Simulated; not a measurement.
A sheet of ReSe$_{2}$ under strain

A free-standing layer, 3 atoms in a cell of 3.131 × 3.131 Å at 120° (1T type), 3.59 Å between its outer nuclei, built from a prototype, its stability not tested in these runs. The program: PBE+D3(BJ), PAW, 420 eV, 15×15×1 mesh. It is strained by x per cent equally along both axes, atoms relaxed; y is the tensile stress along x per length. The small cell can't ripple, as a free sheet would under compression.

```tsv
x (%)	y (N/m)	vacuum level over E_F (eV)
-4.0	-6.74	4.15
-2.0	-2.85	4.23
0.0	0.00	4.32
2.0	2.06	4.42
4.0	3.44	4.49
7.0	?	?
```

Question: Fit y = c1 x + c2 x² to the other rows, give the stiffness, and predict the missing row.

Answer: Least squares on the rows shown. y = 1.263 x − 0.1029 x². The stiffness C11 + C12 is 100 c1 = 126 N/m. At x = 7.0 the fit asked for gives 3.80 N/m. The run gave 4.18 N/m, so the fit is 0.38 N/m too low, 3.5 % of the span of the series, against an rms of 0.06 N/m on the fitted rows. The row lies outside the fitted range. With a term in x³ added, a fit to the same known rows predicts 4.73 N/m, which misses by about as much or more on the other side: the known rows don't fix the higher terms. The parabola turns at x = 6.1, between the two outer rows, which can neither show nor exclude a turn there.

In the withheld run the vacuum level lies 4.54 eV over E_F. Spin polarisation was left out for ReSe2 (a zero moment there is imposed), and a magnetic state may lie lower. Spin–orbit coupling is left out, which can shift energies with elements as heavy as these.

Wall time of the runs with 3 atoms in the input, where recorded: PBE+D3(BJ) relaxation (5 runs), 27 to 44 s each; PBE+D3(BJ) cell relaxation, 83 s. They ran on 2 threads (processor not recorded). Launch command: `dft run input.yaml --threads 2 --pin off --max-ram 6144MiB --backend cpu --events-out ev --progress --plain --runs-dir out`. The times give a sense of scale, and aren't a controlled comparison. The program was a development build.
